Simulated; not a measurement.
Theory: DFT PBE, scalar-relativistic, plane waves, PAW. Several structures of Ge2Bi2S were relaxed, and the powder pattern of one of them was computed from 10° to 70° in 2θ (λ = 1.5406 Å; lines under 1 % are left out).

Cu Kα1 powder pattern (kinematic, no thermal factors).
```csv
2θ (°),relative intensity
18.91,24
26.08,42
27.79,100
28.54,16
32.42,86
38.37,3
39.04,87
46.01,54
46.99,11
48.51,12
50.17,13
53.65,6
54.60,16
55.04,17
55.90,8
57.40,17
61.41,5
61.89,23
65.66,20
67.87,4
69.08,26
```

Task: Which structure gives it?
A.

Space group P-3m1 (No. 164). a = 3.942 Å, b = 3.942 Å, c = 9.376 Å, α = 90.00°, β = 90.00°, γ = 120.00°
```tsv
atom	site	symmetry	x	y	z
Ge	2d	3m.	0.3333	0.6667	0.5709
Bi	2d	3m.	0.3333	0.6667	0.2071
S	1a	-3m.	0.0000	0.0000	0.0000
```

B.

Space group P4/mmm (No. 123). a = 5.552 Å, b = 5.552 Å, c = 5.151 Å, α = 90.00°, β = 90.00°, γ = 90.00°
| atom | site | symmetry | x | y | z |
| --- | --- | --- | --- | --- | --- |
| Ge | 2e | mmm. | 0.5000 | 0.0000 | 0.5000 |
| Bi | 1c | 4/mmm | 0.5000 | 0.5000 | 0.0000 |
| Bi | 1b | 4/mmm | 0.0000 | 0.0000 | 0.5000 |
| S | 1a | 4/mmm | 0.0000 | 0.0000 | 0.0000 |

C.

Space group I4/mmm (No. 139). a = 3.860 Å, b = 3.860 Å, c = 16.420 Å, α = 90.00°, β = 90.00°, γ = 90.00°
| atom | site | symmetry | x | y | z |
| --- | --- | --- | --- | --- | --- |
| Ge | 4d | -4m2 | 0.0000 | 0.5000 | 0.2500 |
| Bi | 4e | 4mm | 0.0000 | 0.0000 | 0.4001 |
| S | 2a | 4/mmm | 0.0000 | 0.0000 | 0.0000 |

Result: A. Its strongest line, at 2θ = 27.79°, has d = λ/(2 sin θ) = 3.208 Å and is the (1 0 1) reflection of the conventional P-3m1 cell with a = 3.942 Å, c = 9.376 Å. The others have their strongest lines at 23.5° (B); 23.7° (C).

The cells needn't be stable.
